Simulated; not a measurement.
# As started on an O site next to an O vacancy in α-quartz SiO2, 71 atoms, charge +1

All numbers come from an electronic-structure code (PAW, plane waves, no spin–orbit coupling) at the single k point (¼, ¼, ¼) without its symmetry partners. The atoms were relaxed with PBEsol in a fixed cell; other functionals are single points on those atoms unless said otherwise. The valence top and gap of the host come from its small cell on a dense mesh, with the band extrema sought between the mesh points, lined up by the mean potential, PBEsol gap 5.72 eV, HSE06 gap 7.67 eV. The charge correction uses an assumed dielectric constant of 4.5.

Cell: a = 9.902 Å, b = 9.902 Å, c = 10.886 Å, α = 90.00°, β = 90.00°, γ = 120.00°.

Nearest atoms after relaxation, from the placed atom (for vacancies from the middle of the vacant sites): O at 2.10 Å, Si at 2.33 Å, Si at 2.37 Å, O at 2.86 Å, O at 2.88 Å, O at 2.90 Å, O at 3.06 Å, Si at 3.06 Å.

Chemical potentials μ are those of reference phases of the elements at zero temperature by the same functional (the usual solids, diamond for C, grey Sn, and the molecules H2, N2, O2, F2, Cl2, Br2 and S8).

| functional | E(defect) − E(host) − Σ nμ + q·E_VBM (eV) | monopole (eV) | alignment (eV) | formation energy at E_F = VBM (eV) | moment (μB) | wall time, shared host |
| --- | --- | --- | --- | --- | --- | --- |
| PBEsol | 9.47 | 0.47 | 0.12 | 10.06 | 0 (no spin) | 98 s on NVIDIA H100 (relaxation) |
| HSE06 | 8.80 | 0.47 | 0.13 | 9.40 | 0 (no spin) | 45 s on NVIDIA H100 |

HSE06 one-electron levels near the gap (the ten most localised at most), from the host's valence top, not corrected for the charge's images:

| level (eV) | spin | filling | atoms sharing it | element of the atom with most weight |
| --- | --- | --- | --- | --- |
| -0.26 | both | 2.00 | 33.8 | spread |
| -0.23 | both | 2.00 | 31.7 | spread |
| -0.02 | both | 2.00 | 26.7 | spread |
| 0.03 | both | 2.00 | 25.8 | spread |
| 0.06 | both | 2.00 | 17.6 | O |
| 0.11 | both | 2.00 | 28.6 | spread |
| 1.46 | both | 2.00 | 7.4 | As |
| 2.04 | both | 2.00 | 4.1 | As |
| 5.29 | both | 0.00 | 3.4 | As |
| 7.93 | both | 0.00 | 9.9 | Si |

All elements are taken at their own reference at once; growth conditions shift these energies, within the limits that competing phases set.

One k point and a cell of this size can leave errors of several tenths of an eV in such numbers.

The high formation energy, 9.40 eV with HSE06 at the valence top, reflects the loss of strong, polar Si–O bonds, for which the weaker and less polar As–Si bonds compensate poorly. The Si neighbours at 2.33 and 2.37 Å lie at ordinary As–Si single-bond lengths, whereas the O at 2.10 Å is too distant for a normal As–O bond.

Together with the levels, this suggests a two-coordinate As(+) centre: a lone pair and As–Si bonding states would account for the filled As-weighted levels at 1.46 and 2.04 eV, low in the gap, and a largely empty As 4p orbital for the one at 5.29 eV, in its upper part. The short O contact is then probably dative, with an oxygen lone pair donating into that orbital. Electron counting would leave two electrons for a Si–Si bond across the vacancy, but the listed distances do not establish one. Whether the centre traps electrons or holes remains open, since that requires total energies of other charge states.
